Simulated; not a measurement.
An input:

```yaml
crystal:
  lattice:
    - [2.6010989985, 0.0, 0.0]
    - [-1.3005494993, 2.2526178105, 0.0]
    - [0.0, 0.0, 4.6633048767]
  atoms:
    - { symbol: V, position: [0.3333333333, 0.6666666667, 0.25] }
    - { symbol: V, position: [0.6666666667, 0.3333333333, 0.75] }
hamiltonian:
  xc: r2scan
  pseudopotentials:
    kind: paw_fr
    paw:
      V: "pseudopotentials/V.paw"
basis:
  ecutwfc: 500
  fft_grid_basis: typed
kpoints:
  mp_grid: { grid: [14, 14, 7], shift: [0, 0, 0] }
magnetization:
  noncollinear: true
  spin_orbit: true
scf:
  occupations: { method: fermi_dirac, width: 0.1 }
```

Terminal output

```
Engine: dft, x86_64-unknown-linux-gnu
Pseudopotentials: kind: paw_fr
Pseudopotential: V, paw_fr, valence charge 13, recommended cutoff 500 eV (meta_gga) 
Functional definition: r2SCAN
  parameter k0 = 0.174
  parameter k1 = 0.065
  parameter a1 = 4.9479
  exchange = r2scan_x(k0 = k0, k1 = k1, a1 = a1)
  correlation = r2scan_c
non-collinear run that drives no moment, with spin-orbit: no starting moment large enough to seed its density (crystal.atoms[].spin), no starting occupations that ask for one, no magnetisation constraint and no magnetic field, so the semilocal B_xc is pinned to zero
Crystal: 2 atoms, lattice volume = 27.324 Å³
Basis set: ecut = 500 eV, 701 PW (Γ), exchange–correlation on 80×80×144 points (64 copies of the dense FFT grid, shifted against one another)
Bands: 34, of which v1, the nominal top of the filled ones, is band 26 counted from 1 (25 counted from 0)
Symmetry: 24 space group operations + 24 with time reversal
Magnetic group: BNS 194.264 (UNI 1494), of the structure as read, at distance tolerance 3.0e-5 Å
k-points: 96 of 1372
Projection manifold: j_resolved (fully-relativistic pseudo-atomic orbitals)
Non-local potential: V, projectors of the file, l = 0: 3, l = 1: 4, l = 2: 6, l = 3: 2
PAW form: soft (Blöchl's): semilocal exchange-correlation on the pseudo side does not see the compensation charge
PAW frozen core: V, regenerated for the run's functional (the file was generated under x = pbe(κ = 0.804, μ = 0.2195149727645171), c = pbe(β = 0.06672455060314922))
PAW one-centre angular grid: V, 590 points (default); XC on 160 Gauss nodes
Initial density: superposition of atomic densities (chi_scale 0.1, normalization cell)
Initial wavefunctions: pseudopotential atomic-orbital guess
Functional: x = r2scan, c = r2scan; τ floored in thin density (d = 2e-4 eV/Å³)
SCF iter   1: F=—  HF=-5832.314841 eV  |F-HF|=—  |Δ(HF+E_count)|=         —  Δρ=9.22e-2  dr2=1.98e0  dr2_τ=1.06e-2  dr2_m=0.00e0 (ungated)  ethr=3.10e-3  |M|=0.00e0 ∫|m|=0.00e0 μB  |m|>n=0.0e0 m-floor=0.0e0 τ_xc=0.0e0  β_m=0.30  ⟨swp⟩=5.2  Hψ=7312  notcnv=0
SCF iter   2: F=—  HF=-5831.972398 eV  |F-HF|=—  |Δ(HF+E_count)|=   3.42e-1  Δρ=5.09e-2  dr2=6.17e-1  dr2_τ=4.06e-3  dr2_m=0.00e0 (ungated)  ethr=3.10e-3  |M|=0.00e0 ∫|m|=0.00e0 μB  |m|>n=0.0e0 m-floor=0.0e0 τ_xc=0.0e0  β_m=0.46  ⟨swp⟩=2.7  Hψ=3313  notcnv=0
SCF iter   3: F=—  HF=-5831.863093 eV  |F-HF|=—  |Δ(HF+E_count)|=   1.09e-1  Δρ=1.28e-2  dr2=1.62e-2  dr2_τ=7.66e-4  dr2_m=0.00e0 (ungated)  ethr=2.37e-3  |M|=0.00e0 ∫|m|=0.00e0 μB  |m|>n=0.0e0 m-floor=0.0e0 τ_xc=0.0e0  β_m=0.69  ⟨swp⟩=3.0  Hψ=3259  notcnv=0
SCF iter   4: F=—  HF=-5831.883078 eV  |F-HF|=—  |Δ(HF+E_count)|=   2.00e-2  Δρ=3.11e-3  dr2=1.02e-3  dr2_τ=1.57e-5  dr2_m=0.00e0 (ungated)  ethr=6.25e-5  |M|=0.00e0 ∫|m|=0.00e0 μB  |m|>n=0.0e0 m-floor=0.0e0 τ_xc=0.0e0  β_m=0.83  ⟨swp⟩=2.0  Hψ=3480  notcnv=0
SCF iter   5: F=—  HF=-5831.883975 eV  |F-HF|=—  |Δ(HF+E_count)|=   8.98e-4  Δρ=5.57e-4  dr2=4.06e-5  dr2_τ=7.68e-7  dr2_m=0.00e0 (ungated)  ethr=3.92e-6  |M|=0.00e0 ∫|m|=0.00e0 μB  |m|>n=0.0e0 m-floor=0.0e0 τ_xc=0.0e0  β_m=0.86  ⟨swp⟩=2.4  Hψ=2492  notcnv=0
SCF iter   6: F=—  HF=-5831.883984 eV  |F-HF|=—  |Δ(HF+E_count)|=   8.37e-6  Δρ=2.47e-4  dr2=1.06e-5  dr2_τ=1.43e-7  dr2_m=0.00e0 (ungated)  ethr=1.56e-7  |M|=0.00e0 ∫|m|=0.00e0 μB  |m|>n=0.0e0 m-floor=0.0e0 τ_xc=0.0e0  β_m=0.79  ⟨swp⟩=2.9  Hψ=3179  notcnv=0
SCF iter   7: F=—  HF=-5831.883982 eV  |F-HF|=—  |Δ(HF+E_count)|=   1.61e-6  Δρ=9.46e-5  dr2=1.73e-6  dr2_τ=1.57e-8  dr2_m=0.00e0 (ungated)  ethr=4.09e-8  |M|=0.00e0 ∫|m|=0.00e0 μB  |m|>n=0.0e0 m-floor=0.0e0 τ_xc=0.0e0  β_m=0.90  ⟨swp⟩=2.1  Hψ=2060  notcnv=0
SCF iter   8: F=-5831.883982 eV  HF=-5831.883982 eV  |F-HF|=2.17e-9  |Δ(HF+E_count)|=   2.89e-7  Δρ=7.50e-6  dr2=4.95e-9  dr2_τ=1.04e-10  dr2_m=0.00e0 (ungated)  ethr=3.85e-10  |M|=0.00e0 ∫|m|=0.00e0 μB  |m|>n=0.0e0 m-floor=0.0e0 τ_xc=0.0e0  ⟨swp⟩=1.0  Hψ=5190  notcnv=0
SCF 1 converged in 8 iterations: F = -5831.883982 eV  dr2 = 4.95e-9
SCF converged after 8 iterations
Magnetization: |M| = 0.0000 μB,  M = (+0.0000, +0.0000, +0.0000) μB
Absolute magnetization: 0.0000 μB (∫|m|)
  site 0: m = (+0.0000, +0.0000, +0.0000) μB, |m| = 0.0000 μB  (R = 1.07 Å)
  site 1: m = (+0.0000, +0.0000, +0.0000) μB, |m| = 0.0000 μB  (R = 1.07 Å)
Free energy (F): -5831.883982 eV
Harris-Foulkes:  -5831.883982 eV  (|F-HF|=2.17e-9)
Internal energy: -5831.773784 eV  (E = F + TS)
E sigma→0 (E₀):  -5831.828883 eV
Entropy (-TS):   -0.110198 eV (-55.099 meV/atom)
Fermi energy:    16.592014 eV
--- Per-component energies (eV) ---
  E_band       = -324.836343
  E_kinetic    = 672.653929
  E_local      = -1812.392049  (includes V_loc(G=0)·N_el)
  E_nonlocal   = -90.780696
  E_hartree    = 829.380451
  E_xc         = -253.087079
  E_vxc        = -368.537945  (∫ρ·V_xc dr)
  E_paw        = -2240.823571  (= ΣΔE_a)
  E_vpaw       = -409.276911  (= ΣTr[D̂ρ^β])
  E_aug_tail   = 0.000340  (compensation charges beyond the density's cutoff)
  E_vtau       = 24.734790  (kinetic-family band-sum trace: ∫τ·v_τ [+ j·A + Jᵃ·Aᵃ] dr)
  E_ewald      = -2936.193878
  E_core_change = -0.531231  (= ΣΔE_core)
  E_smearing   = -0.110198  (= −TS)
  E_closure    = 0.000000  (closes the sum)
  Σ components = -5831.883982   (vs F -5831.883982, Δ=0.00e0)
```

Command:

```sh
dft run input.yaml --threads 1 --pin off --max-ram 3584MiB --backend cpu --events-out ev --progress --plain --runs-dir out
```

On 1 thread of Intel(R) Xeon(R) Platinum 8259CL CPU @ 2.50GHz (Skylake/Cascade Lake) (shared host) this took about 56 s of wall time and 47 s of CPU time.
